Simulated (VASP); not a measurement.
Runs of VASP 6.6.1 on CeTe. Symmetry: R-3m, No. 166, trigonal system. The conventional cell has a = 3.251 Å, b = 3.251 Å, c = 15.558 Å, α = 90.00°, β = 90.00°, γ = 120.00°. Ce (site symmetry -3m) has 6 Te at 3.20 Å and 6 Ce at 3.25 Å as nearest neighbours. Te (site symmetry -3m) has 6 Ce at 3.20 Å and 6 Te at 3.25 Å as nearest neighbours. The cell comes from a database or a generator and needn't be the stable form of this composition.

| level | potentials or basis | spin | gap on the mesh (eV) | pressure (GPa) | moment (μB) |
| --- | --- | --- | --- | --- | --- |
| LDA+U | VASP PAW LDA potentials, release 64 (Ce, Te) | collinear, random start | none | 9.6 | 0.02 |
| LDA+U | VASP PAW LDA potentials, release 64 (Ce, Te) | collinear, zero start | none | 9.3 | 0.00 |
| PBE+U | VASP PAW PBE potentials, release 64 (Ce, Te) | collinear, random start | none | (a) | 0.00 |
| LDA+U | VASP PAW LDA potentials, release 64 (Ce, Te) | collinear, ferromagnetic start | none | 9.3 | 0.01 |

Alike in all rows: task single point; Ce f U = 6 eV; cell as given; k mesh 7 × 7 × 7; cutoff (eV) 520; smearing gaussian 0.05 eV.

Question: Fill in the values left out.

Answer: (a) 15.3.

Caveats: the magnetic or orbital state may not be the lowest; spin-orbit coupling is left out, which moves the levels of the heavy elements.

A k mesh can miss the band edges, and the runs leave out spin-orbit coupling on Ce, Te.

A gap of «none» marks a metal or a gap under the smearing width.

Not every run made on this cell is shown here.

Wall time of the runs with 2 atoms in the input: PBE+U single point, 5.6 min on one MPI rank of Intel Xeon Platinum 8488C (Sapphire Rapids); LDA+U single point (3 runs), 4.1 to 15 min each on one MPI rank of Intel Xeon 6975P-C (Granite Rapids). Launch command: `mpirun -np 1 vasp_std > vasp.out`. The times give a sense of scale, and aren't a controlled comparison. The hosts were shared, so the times are rough.
